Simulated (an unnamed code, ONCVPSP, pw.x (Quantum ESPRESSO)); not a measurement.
## Equation-of-state test of one ONCV potential (boron (B))

- Element: B
- Generator: ONCVPSP 4.0.1.1 (patched build)
- Type: optimised norm-conserving Vanderbilt (ONCV)
- Functional: PBEsol
- Relativity: scalar-relativistic
- Frozen core: [He]
- Valence charge: 3
- Reference configuration: 2s2 2p1
- Partial waves: 2s: rc 1.40 bohr, ncon 4, nbas 8, qcut 5.2 1/bohr, 1 projector; 2p: rc 3.00 bohr, ncon 3, nbas 6, qcut 5.2 1/bohr, 2 projectors, debl 0.9 Ha; d scattering state at 0.35 Ha: rc 2.95 bohr, ncon 4, nbas 9, qcut 3.1 1/bohr, 2 projectors, debl 3.6 Ha
- Local potential: polynomial inside 1.00 bohr (lpopt 5, dvloc0 0 Ha)
- Core correction: Teter function, fcfact 3.25, rcfact 1.3

Atomic tests: cutoffs needed: 11 Ha and 23 Ha (the cutoffs (Ha) at which the residual kinetic energy of the hardest occupied pseudo-wave falls to 1 and 0.1 mHa per electron) The cutoffs count occupied waves only; projector 2 of the d channel, the hardest unoccupied one, needs 40 Ha at the loose tolerance.; ghost test: no bound ghost flagged; no localised positive-energy state flagged; largest excitation error: +233 meV (all-electron minus pseudo) for 2s1 2p0, out of 4 test configurations.

Crystal test: sc B in pw.x 7.5, no spin, 17³ k-points, Fermi–Dirac smearing 0.01 Ry, cutoffs 55/220 Ry. The reference is all-electron LAPW (unnamed code) with the same functional, mesh and smearing; V0 and B0 come from Birch–Murnaghan fits to the pressures at five volumes. Errors are pseudo minus all-electron; Δ is the rms difference of the E(V) curves that follow from these fits, minima aligned, over ±6 % about the mean V0. Mesh and smearing are coarse, so the numbers serve the comparison and aren't converged zero-temperature values; the lattice is a test structure that the element need not adopt.

All-electron: a0 = 1.878 Å (V0 = 6.62 Å³/atom), B0 = 241.4 GPa.

**Question.** How far does the potential miss the all-electron equation of state?

**Answer.** mean pressure error (GPa): -34.15. The pressure does not cross zero within the volumes sampled, so no fit is given. The largest radius (3.00 bohr) exceeds half the bond length (1.78 bohr), so the spheres overlap, which is one possible source of error among others. This is a poor potential for the solid.

| V (Å³/atom) | P all-electron (GPa) | P pseudo (GPa) |
| --- | --- | --- |
| 6.318 | 12.42 | -28.82 |
| 6.485 | 5.34 | -31.99 |
| 6.651 | -0.97 | -34.77 |
| 6.817 | -6.59 | -37.21 |
| 6.984 | -11.59 | -39.36 |

**Question.** At the middle volume, how do free energy and pressure move when the wave cutoff is lowered (ecutrho kept at four times it)?

**Answer.**

| cutoff (Ry) | shift of F (meV/atom) | shift of P (GPa) |
| --- | --- | --- |
| 25 | +15.0 | -1.66 |
| 33 | +2.5 | +0.05 |
| 44 | +1.6 | -0.05 |

The run at the middle volume (165 k-points, 6 iterations) took about 4.3 s on one core of a shared host (Neoverse-V1, 64 threads, 495 GiB, load 15).
